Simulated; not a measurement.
Input and output of a single-point calculation on SnS built on the rocksalt prototype (a plane-wave code, r2SCAN). The cell was relaxed with r2SCAN and then strained (epitaxial +1.0 % in the xy plane, free normal strain -0.24 %), with the atoms relaxed again with r2SCAN; k points keep the names of the unstrained zone.

The input:
```yaml
crystal:
  lattice:
    - [0.0, 2.9326008726, 2.8964735994]
    - [2.9326008726, 0.0, 2.8964735994]
    - [2.9326008726, 2.9326008726, 0.0]
  atoms:
    - { symbol: Sn, position: [0.0, 0.0, 0.0] }
    - { symbol: S, position: [0.5, 0.5, 0.5] }
kpoints:
  mp_grid: { grid: [8, 8, 8] }
  band_path:
    path:
      - [0.0, 0.0, 0.0]
      - [0.5, 0.0, 0.5]
      - [0.625, 0.25, 0.625]
      - [0.375, 0.375, 0.75]
      - [0.5, 0.5, 0.5]
      - [0.5, 0.25, 0.75]
      - [0.5, 0.475, 0.525]
      - [-0.051432, 0.000977, 0.472249]
      - [-0.058431, -0.034505, 0.473958]
    npoints: 1
hamiltonian:
  xc: r2scan
scf:
  occupations: { method: fermi_dirac, width: 0.02 }
  n_extra_bands: 4
output:
  forces: true
  stress: true
  eigenvalues: true
```

Run as `dft run input.yaml --threads 2 --pin off --max-ram 20275MiB --backend cpu --events-out ev --progress --plain --runs-dir out`. It took 2.7 s on 2 threads of AMD EPYC 7R13 Processor (Zen 3), with other jobs on the host, load about 3.4 per core; peak host memory 0.7 GiB.

**Question.** What will the output look like, and what does it show?

**Answer.** Output, abridged:
```
scf.n_extra_bands = 4 over 10 filled bands (N_el = 20.0): the run solves 14 bands
Pseudopotential: Sn, paw, valence charge 14, recommended cutoff 500 eV (meta_gga)
Pseudopotential: S, paw, valence charge 6, recommended cutoff 500 eV (meta_gga)
Functional definition: r2SCAN
Crystal: 2 atoms, lattice volume = 49.820 Å³
Basis set: ecut = 500 eV, 1243 PW (Γ)
Symmetry: 16 space group operations
Space group: I4/mmm (ITA 139)
k-points: 59 of 512
Free energy (F): -6945.237942 eV
Fermi energy:    8.758474 eV
--- Stress (GPa, compression-positive) ---
       -1.475785       0.000000       0.000000
        0.000000      -1.475785       0.000000
        0.000000       0.000000       0.001573
  P = ⅓ Tr σ = -0.9833 GPa (-9.833 kbar)
```
Iteration counts and the last digits belong to this one run.

Levels at the listed points, from bands.tsv (eV from the Fermi energy, bands near the gap, counted from 0):
```tsv
# k_distance	band_5	band_6	band_7	band_8	band_9	band_10	band_11	band_12	band_13
# fermi_ev = 8.758474
# [0, 0, 0] at k_distance = 0.000000
# [0.5, 0, 0.5] at k_distance = 1.071265
# [0.625, 0.25, 0.625] at k_distance = 1.452384
# [0.375, 0.375, 0.75] at k_distance = 2.109768
# [0.5, 0.5, 0.5] at k_distance = 2.771247
# [0.5, 0.25, 0.75] at k_distance = 3.533484
# [0.5, 0.475, 0.525] at k_distance = 4.219498
# [-0.051432, 0.000977, 0.472249] at k_distance = 5.284021
# [-0.058431, -0.034505, 0.473958] at k_distance = 5.348566
# levels_relative_to = fermi_ev
0.000	-15.015	-5.318	-3.292	-3.176	-3.176	4.459	4.459	4.766	5.848
1.071	-13.611	-6.422	-6.396	-4.647	-4.506	2.926	5.125	5.322	5.427
1.452	-13.610	-7.717	-5.995	-4.096	-3.054	2.875	3.443	4.716	5.550
2.110	-13.581	-7.688	-6.036	-4.128	-3.139	2.864	3.403	4.885	5.465
2.771	-13.931	-8.911	-2.992	-2.974	-0.217	0.217	1.083	1.158	8.339
3.533	-13.554	-7.541	-5.679	-5.644	-1.642	1.437	4.231	4.354	7.484
4.219	-13.922	-8.891	-3.108	-3.020	-0.107	-0.089	1.159	1.492	8.244
5.284	-13.921	-8.880	-3.182	-3.014	-0.172	-0.050	1.199	1.571	8.214
5.349	-13.920	-8.882	-3.153	-3.035	-0.184	-0.060	1.173	1.606	8.210
```
In order the rows are Γ, X, U, K, L, W, (1/2, 0.475, 0.525), (-0.051, 0.001, 0.472), (-0.058, -0.035, 0.474).

r2SCAN shows no clear gap: PBE's bands cross or nearly cross beside k = (1/2, 0.475, 0.525), and the 0.02 eV read at that one point says little, since a crossing moves with the functional. The gap is the least over the mesh and the extra points. With the atoms held, the mean pressure is -0.98 GPa (compression positive).

Spin-unpolarised throughout. Whether this structure exists isn't addressed.

No spin-orbit coupling is included; it can move band edges with weight on the heavy atoms by tenths of an eV.
